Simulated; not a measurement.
Theory: DFT PBE, scalar-relativistic, plane waves, PAW. The final run on the 12-atom cell used 420 eV, a Γ-centred 6×6×6 mesh, 0.10 eV smearing and no spin polarisation.

Formation energies are uncorrected and count from the elements' standard states at the same level.

**Question.** Suggest a trial structure for a monoclinic metal that holds Hf and 2 more elements, with a formation energy near −0.84 eV/atom and about 33 Å³ per atom, in a cell of 12 atoms. Its symmetry should be C2/m (No. 12).

**Answer.** Hf3ZrTe8, space group C2/m (No. 12). Around Zr lie 6 Te at 2.92 Å; around Hf on a site of symmetry 2/m lie 6 Te at 2.90 Å; Hf on a site of symmetry 2 has 6 Te at 2.90 Å; Te on a site of symmetry m is surrounded by 3 Hf at 2.90 Å; 2 more sites not described.

```
Zr Hf Te
1.0
     7.15902   -3.97689    0.00000
     7.15902    3.97689    0.00000
    -0.00402    0.00000    6.89034
Zr Hf Te
1 3 8
Cartesian
  7.1590 0.0000 0.0000
  0.0000 0.0000 0.0000
  7.1570 -1.9847 3.4452
  7.1570 1.9847 3.4452
  1.7690 0.0000 2.2958
  8.9390 0.0000 2.3118
  8.9355 -2.0008 5.7345
  8.9355 2.0008 5.7345
  5.3785 2.0008 1.1558
  5.3785 -2.0008 1.1558
  12.5450 0.0000 4.5946
  5.3750 0.0000 4.5785
```

- Volume per atom: 32.7 Å³
- Density: 7.0 g/cm³
- Formation energy: −0.84 eV/atom
- Gap on the 6×6×6 mesh of the 12-atom cell: 0 eV (a metal)

It was reached by relaxing an invented guess, and it needn't be the stable form of this composition. The answer needn't be unique; the calculation gave this one.

Weakly bound directions are ill-defined at this level, which has no dispersion term. Spin–orbit coupling, which can matter for Hf and Te, is left out. The reference form of Te is held partly by dispersion forces, which this level lacks. Symmetry constrained the relaxation, so the result can be a saddle point.

Wall-clock times with 12 atoms in the input, where recorded: PBE single point (2 runs), 29 s to 2.6 min each; PBE cell relaxation (2 runs), 4.4 to 9 min each. They ran on 4 threads of Intel Xeon at 2.5 GHz (Skylake/Cascade Lake). Launch command: `dft run input.yaml --threads 4 --pin off --max-ram 8192MiB --backend cpu --events-out ev --progress --plain --runs-dir out`. This isn't a like-for-like benchmark. The hosts were shared, so the times are rough. The program was a development build.
